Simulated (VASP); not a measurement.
# TiS (P-6m2) in VASP: single point with r2SCAN

Aim: the single point of TiS with r2SCAN.

Program: VASP 6.6.1. These are calculated values, not measurements. Logs are shortened: lines on timing, memory, paths and dates and some standing lists are left out, and cuts for length are marked.

### 1 Starting point

Symmetry: P-6m2, No. 187, hexagonal system. The conventional cell has a = 3.609 Å, b = 3.609 Å, c = 3.522 Å, α = 90.00°, β = 90.00°, γ = 120.00°. Ti (site symmetry -6m2) is surrounded by 6 S at 2.73 Å. S (site symmetry -6m2) has 6 Ti at 2.73 Å as nearest neighbours.

The cell comes from a database or a generator and needn't be the stable form of this composition.

### 2 Single point, r2SCAN

Input file INCAR:

```
ALGO = Normal ; EDIFF = 1E-6
ENCUT = 520 ; ISIF = 2
ISMEAR = 0 ; LASPH = True
LCHARG = False ; LMIXTAU = True
LREAL = False ; LWAVE = False
METAGGA = R2SCAN ; NBANDS = 16
NELM = 80 ; PREC = Accurate
SIGMA = 0.05
```

Input file KPOINTS:

```
k-points
0
Gamma
  6 6 5
```

Input file POSCAR:

```
TiS
1.0
    3.6086577700      0.0000000000      0.0000000000
   -1.8043288800      3.1251893000      0.0000000000
    0.0000000000      0.0000000000      3.5218711900
Ti S
1 1
Direct
    0.0000000000      0.0000000000      0.0000000000
    0.6666666667      0.3333333333      0.5000000000
```

Potentials or basis: VASP PAW PBE potentials, release 64 (Ti_sv, S).

Launch:

```bash
> cat potpaw_PBE.64/Ti_sv/POTCAR potpaw_PBE.64/S/POTCAR > POTCAR
> mpirun -np 1 vasp_std > vasp.out
```

OUTCAR:

```text
EDIFF = 1E-6
   ENCUT = 520
   ISIF = 2
   ISMEAR = 0
   LASPH = True
   LREAL = False
   METAGGA = R2SCAN
   NELM = 80
   PREC = Accurate

 ion  position               nearest neighbor table
   1  0.000  0.000  0.000-   2 2.73   2 2.73   2 2.73   2 2.73   2 2.73   2 2.73
   2  0.667  0.333  0.500-   1 2.73   1 2.73   1 2.73   1 2.73   1 2.73   1 2.73

  LATTYP: Found a hexagonal cell.
 ALAT       =     3.6086577700
 C/A-ratio  =     0.9759504543

  Lattice vectors:

 A1 = (   3.6086577700,   0.0000000000,   0.0000000000)
 A2 = (  -1.8043288800,   3.1251893000,   0.0000000000)
 A3 = (   0.0000000000,   0.0000000000,   3.5218711900)

Analysis of symmetry for initial positions (statically):
=====================================================================
 Subroutine PRICEL returns:
 Original cell was already a primitive cell.

 Routine SETGRP: Setting up the symmetry group for a
 hexagonal supercell.

 Subroutine GETGRP returns: Found 12 space group operations
 (whereof 12 operations were pure point group operations)
 out of a pool of 24 trial point group operations.

The static configuration has the point symmetry D_3h.

Analysis of symmetry for dynamics (positions and initial velocities):
=====================================================================
 Subroutine PRICEL returns:
 Original cell was already a primitive cell.

 Routine SETGRP: Setting up the symmetry group for a
 hexagonal supercell.

 Subroutine GETGRP returns: Found 12 space group operations
 (whereof 12 operations were pure point group operations)
 out of a pool of 24 trial point group operations.

The dynamic configuration has the point symmetry D_3h.

 Subroutine INISYM returns: Found 12 space group operations
 (whereof 12 operations are pure point group operations),
 and found     1 'primitive' translations

----------------------------------------------------------------------------------------

                                     Primitive cell

  volume of cell :      39.7187

  direct lattice vectors                    reciprocal lattice vectors
     3.608657770  0.000000000  0.000000000     0.277111343  0.159990308  0.000000000
    -1.804328880  3.125189300  0.000000000     0.000000000  0.319980617  0.000000000
     0.000000000  0.000000000  3.521871190     0.000000000  0.000000000  0.283939970

  length of vectors
     3.608657770  3.608657765  3.521871190     0.319980616  0.319980617  0.283939970

  position of ions in fractional coordinates (direct lattice)
     0.000000000  0.000000000  0.000000000
     0.666666667  0.333333333  0.500000000

  ion indices of the primitive-cell ions
   primitive index   ion index
                 1           1
                 2           2

----------------------------------------------------------------------------------------

 KPOINTS: k-points

Automatic generation of k-mesh.
 Grid dimensions read from file:
 generate k-points for:    6    6    5

 Generating k-lattice:

  Cartesian coordinates                     Fractional coordinates (reciprocal lattice)
     0.046185224  0.026665051  0.000000000     0.166666667  0.000000000  0.000000000
     0.000000000  0.053330103  0.000000000     0.000000000  0.166666667  0.000000000
     0.000000000  0.000000000  0.056787994     0.000000000  0.000000000  0.200000000

  Length of vectors
     0.053330103  0.053330103  0.056787994

  Shift w.r.t. Gamma in fractional coordinates (k-lattice)
     0.000000000  0.000000000  0.000000000

 Subroutine IBZKPT returns following result:
 ===========================================

 Found     21 irreducible k-points:

 Following reciprocal coordinates:
            Coordinates               Weight
  0.000000  0.000000  0.000000      1.000000
  0.166667  0.000000  0.000000      6.000000
  0.333333  0.000000  0.000000      6.000000
  0.500000  0.000000  0.000000      3.000000
  0.166667  0.166667  0.000000      6.000000
  0.333333  0.166667  0.000000     12.000000
[... 13 lines left out ...]
  0.333333  0.166667  0.400000     24.000000
  0.333333  0.333333  0.400000      4.000000
   k-points           NKPTS =     21   k-points in BZ     NKDIM =     21   number of bands    NBANDS=     16
   number of dos      NEDOS =    301   number of ions     NIONS =      2
   total plane-waves  NPLWV =  21952
   dimension x,y,z NGX =    28 NGY =   28 NGZ =   28
   dimension x,y,z NGXF=    56 NGYF=   56 NGZF=   56
   ions per type =               1   1
   NGX,Y,Z   is equivalent  to a cutoff of  12.90, 12.90, 13.22 a.u.
   NGXF,Y,Z  is equivalent  to a cutoff of  25.80, 25.80, 26.43 a.u.
 SYSTEM =  unknown system
   PREC   = accura    normal or accurate (medium, high low for compatibility)
   ISTART =      0    job   : 0-new  1-cont  2-samecut
   ICHARG =      2    charge: 1-file 2-atom 10-const
   ISPIN  =      1    spin polarized calculation?
   LNONCOLLINEAR =      F non collinear calculations
   LSORBIT =      F    spin-orbit coupling
   LASPH  =      T    aspherical Exc in radial PAW
   ENCUT  =  520.0 eV  38.22 Ry    6.18 a.u.   6.71  6.71  6.55*2*pi/ulx,y,z
   NELM   =     80;   NELMIN=  2; NELMDL= -5     # of ELM steps
   EDIFF  = 0.1E-05   stopping-criterion for ELM
   LREAL  =      F    real-space projection
   EDIFFG = 0.1E-04   stopping-criterion for IOM
   NSW    =      0    number of steps for IOM
   IBRION =     -1    ionic relax: 0-MD 1-quasi-New 2-CG
   NFREE  =      0    steps in history (QN), initial steepest desc. (CG)
   ISIF   =      2    stress and relaxation
   ISYM   =      2    0-nonsym 1-usesym 2-fastsym
   POTIM  = 0.5000    time-step for ionic-motion
   TEBEG  =    0.0;   TEEND  =   0.0 temperature during run
   PSTRESS=    0.0 pullay stress
   NELECT =      18.0000    total number of electrons
   NUPDOWN=      -1.0000    fix difference up-down
   EMIN   =  10.00;   EMAX   =-10.00  energy-range for DOS
   EFERMI =   0.00;   METHOD = LEGACY
   ISMEAR =     0;   SIGMA  =   0.05  broadening in eV -4-tet -1-fermi 0-gaus
   EFERMI_NEDOS =   21; number of points for ismear=-14 and -15
   IALGO  =     38    algorithm
   IMIX   =      4    mixing-type and parameters
     AMIX     =   0.40;   BMIX     =  1.00
     AMIX_MAG =   1.60;   BMIX_MAG =  1.00
  volume/ion in A,a.u.               =      19.86       134.02
  Fermi-wavevector in a.u.,A,eV,Ry     =   1.257478  2.376289 21.514235  1.581252
  Thomas-Fermi vector in A             =   2.391135
   LORBIT       =      0    0 simple, 1 ext, 2 COOP (PROOUT), +10 PAW based schemes
   METAGGA = R2SCAN    functional components
   LHFCALC =     F    Hartree Fock is set to
   AEXX    =    0.0000 exact exchange contribution
   IVDW    =     0    specifies the selected vdW correction
   LEPSILON=     F    determine dielectric tensor
   LRPA    =     F    only Hartree local field effects (RPA)
 non-spin polarized calculation
 Gauss-broadening in eV      SIGMA  =   0.05
  energy-cutoff  :      520.00
  volume of cell :       39.72
 maximum number of plane-waves:      1083
 NGX is ok and might be reduce to    28
   NGX = 13   NGY = 13   NGZ = 13

 number of electron      17.9999996 magnetization

 Free energy of the ion-electron system (eV)
  ---------------------------------------------------
  ext. energy  EPLUGINS =         0.00000000
  ---------------------------------------------------
  free energy    TOTEN  =       -23.34890839 eV

  energy without entropy =      -23.34890064  energy(sigma->0) =      -23.34890452

 E-fermi :   6.8137     XC(G=0): -10.9289

 val. band max:        6.7004779472   @ k =   0.0000   0.0000   0.4000
 cond. band min:       6.9386352043   @ k =   0.1667   0.0000   0.4000
 fundamental gap:      0.2381572571
 Fermi energy:         6.8137102765

 k-point     1 :       0.0000    0.0000    0.0000
  band No.  band energies     occupation
      1     -53.6148      2.00000
      2     -28.8493      2.00000
      3     -28.7308      2.00000
      4     -28.7307      2.00000
      5      -8.3183      2.00000
      6       3.6783      2.00000
[... 8 lines left out ...]
     15      14.0861      0.00000
     16      14.7085      0.00000

 k-point     2 :       0.1667    0.0000    0.0000
  band No.  band energies     occupation
      1     -53.6135      2.00000
      2     -28.8473      2.00000
      3     -28.7463      2.00000
      4     -28.7344      2.00000
      5      -8.1018      2.00000
      6       2.6125      2.00000
[... 8 lines left out ...]
     15      13.8610      0.00000
     16      14.8140      0.00000

 k-point     3 :       0.3333    0.0000    0.0000
  band No.  band energies     occupation
      1     -53.6110      2.00000
      2     -28.8434      2.00000
      3     -28.7770      2.00000
      4     -28.7418      2.00000
      5      -7.6114      2.00000
      6       1.0175      2.00000
[... 8 lines left out ...]
     15      13.9018      0.00000
     16      15.3232      0.00000

 k-point     4 :       0.5000    0.0000    0.0000
  band No.  band energies     occupation
      1     -53.6098      2.00000
      2     -28.8414      2.00000
      3     -28.7923      2.00000
      4     -28.7454      2.00000
      5      -7.3267      2.00000
      6       0.3139      2.00000
[... 8 lines left out ...]
     15      13.6367      0.00000
     16      15.6186      0.00000

 k-point     5 :       0.1667    0.1667    0.0000
  band No.  band energies     occupation
      1     -53.6117      2.00000
      2     -28.8444      2.00000
      3     -28.7664      2.00000
      4     -28.7428      2.00000
      5      -7.7444      2.00000
      6       1.5497      2.00000
[... 8 lines left out ...]
     15      13.9325      0.00000
     16      14.9537      0.00000

 k-point     6 :       0.3333    0.1667    0.0000
  band No.  band energies     occupation
      1     -53.6098      2.00000
      2     -28.8414      2.00000
      3     -28.7845      2.00000
      4     -28.7533      2.00000
      5      -7.3361      2.00000
      6       0.6874      2.00000
[... 8 lines left out ...]
     15      14.1754      0.00000
     16      15.2171      0.00000

 k-point     7 :       0.3333    0.3333    0.0000
  band No.  band energies     occupation
      1     -53.6092      2.00000
      2     -28.8405      2.00000
      3     -28.7763      2.00000
      4     -28.7711      2.00000
      5      -7.1940      2.00000
      6       1.0282      2.00000
[... 8 lines left out ...]
     15      14.0288      0.00000
     16      14.9607      0.00000

 k-point     8 :       0.0000    0.0000    0.2000
  band No.  band energies     occupation
      1     -53.6135      2.00000
      2     -28.8694      2.00000
      3     -28.7291      2.00000
      4     -28.7290      2.00000
      5      -8.0660      2.00000
      6       1.9060      2.00000
[... 8 lines left out ...]
     15      14.8234      0.00000
     16      15.2313      0.00000

 k-point     9 :       0.1667    0.0000    0.2000
  band No.  band energies     occupation
      1     -53.6123      2.00000
      2     -28.8670      2.00000
      3     -28.7442      2.00000
      4     -28.7326      2.00000
      5      -7.8734      2.00000
      6       2.0260      2.00000
[... 8 lines left out ...]
     15      14.0237      0.00000
     16      15.1995      0.00000
[... 115 lines left out ...]
 k-point    16 :       0.1667    0.0000    0.4000
  band No.  band energies     occupation
      1     -53.6103      2.00000
      2     -28.8986      2.00000
      3     -28.7408      2.00000
      4     -28.7298      2.00000
      5      -7.4470      2.00000
      6       0.3702      2.00000
[... 8 lines left out ...]
     15      13.6996      0.00000
     16      15.6302      0.00000

 k-point    17 :       0.3333    0.0000    0.4000
  band No.  band energies     occupation
      1     -53.6079      2.00000
      2     -28.8924      2.00000
      3     -28.7698      2.00000
      4     -28.7368      2.00000
      5      -7.1334      2.00000
      6       0.9467      2.00000
[... 8 lines left out ...]
     15      13.0602      0.00000
     16      14.9186      0.00000

 k-point    18 :       0.5000    0.0000    0.4000
  band No.  band energies     occupation
      1     -53.6066      2.00000
      2     -28.8893      2.00000
      3     -28.7843      2.00000
      4     -28.7404      2.00000
      5      -6.9563      2.00000
      6       1.0879      2.00000
[... 8 lines left out ...]
     15      12.5688      0.00000
     16      14.2089      0.00000

 k-point    19 :       0.1667    0.1667    0.4000
  band No.  band energies     occupation
      1     -53.6085      2.00000
      2     -28.8939      2.00000
      3     -28.7599      2.00000
      4     -28.7378      2.00000
      5      -7.2167      2.00000
      6       0.8051      2.00000
[... 8 lines left out ...]
     15      13.6461      0.00000
     16      14.4442      0.00000

 k-point    20 :       0.3333    0.1667    0.4000
  band No.  band energies     occupation
      1     -53.6066      2.00000
      2     -28.8893      2.00000
      3     -28.7769      2.00000
      4     -28.7478      2.00000
      5      -6.9579      2.00000
      6       1.2247      2.00000
[... 8 lines left out ...]
     15      12.4745      0.00000
     16      13.7698      0.00000

 k-point    21 :       0.3333    0.3333    0.4000
  band No.  band energies     occupation
      1     -53.6060      2.00000
      2     -28.8877      2.00000
      3     -28.7685      2.00000
      4     -28.7652      2.00000
      5      -6.8653      2.00000
      6       1.4016      2.00000
[... 8 lines left out ...]
     15      10.8259      0.00000
     16      15.4652      0.00000

------------------------ aborting loop because EDIFF is reached ----------------------------------------

  FORCE on cell =-STRESS in cart. coord.  units (eV):
  Direction    XX          YY          ZZ          XY          YZ          ZX
  --------------------------------------------------------------------------------------
  -------------------------------------------------------------------------------------
  Total       -5.2951134     -5.2951134     -6.3507510     -0.0000000     -0.0000000      0.0000000
  in kB     -213.5946403   -213.5946400   -256.1770216     -0.0000003     -0.0000000      0.0000000
  external PRESSURE =    -227.7887673 kB  Pullay stress =       0.0000000 kB

 VOLUME and BASIS-vectors are now :
 -----------------------------------------------------------------------------
  energy-cutoff  :      520.00
  volume of cell :       39.72
      direct lattice vectors                 reciprocal lattice vectors
     3.608657770  0.000000000  0.000000000     0.277111343  0.159990308  0.000000000
    -1.804328880  3.125189300  0.000000000     0.000000000  0.319980617  0.000000000
     0.000000000  0.000000000  3.521871190     0.000000000  0.000000000  0.283939970

 POSITION                                       TOTAL-FORCE (eV/Angst)
 -----------------------------------------------------------------------------------
      0.00000      0.00000      0.00000        -0.000000      0.000000      0.000000
      1.80433      1.04173      1.76094         0.000000      0.000000      0.000000
 -----------------------------------------------------------------------------------
    total drift:                               -0.000000      0.000000      0.000000

  FREE ENERGIE OF THE ION-ELECTRON SYSTEM (eV)
  ---------------------------------------------------
  free  energy   TOTEN  =       -23.3489083926 eV

  energy  without entropy=      -23.3489006418  energy(sigma->0) =      -23.34890452
```

Run time: 32 s. Hardware: 1 thread of Intel Xeon 6975P-C (Granite Rapids), shared host; peak memory 0.17 GiB.

Results:

| Quantity | Value |
| --- | --- |
| Free energy | -23.3489 eV |
| Pressure | -22.8 GPa |
| Band gap on the k mesh | none (metal or under the smearing width) |

Levels at points of the mesh, in eV from the Fermi level:
```tsv
k point	band 6	band 7	band 8	band 9	band 10	band 11	band 12	band 13
(0.00, 0.00, 0.00)	-3.14	-3.14	-3.01	-1.59	0.85	0.85	1.50	1.50
(0.50, 0.00, 0.00)	-6.50	-3.46	-3.23	-1.29	0.58	1.16	1.26	2.10
```

Caveat: so large a pressure means that the cell lies far from this level's equilibrium, or that cutoff or potentials fall short; the potentials were made for another functional, which shifts forces and pressure.
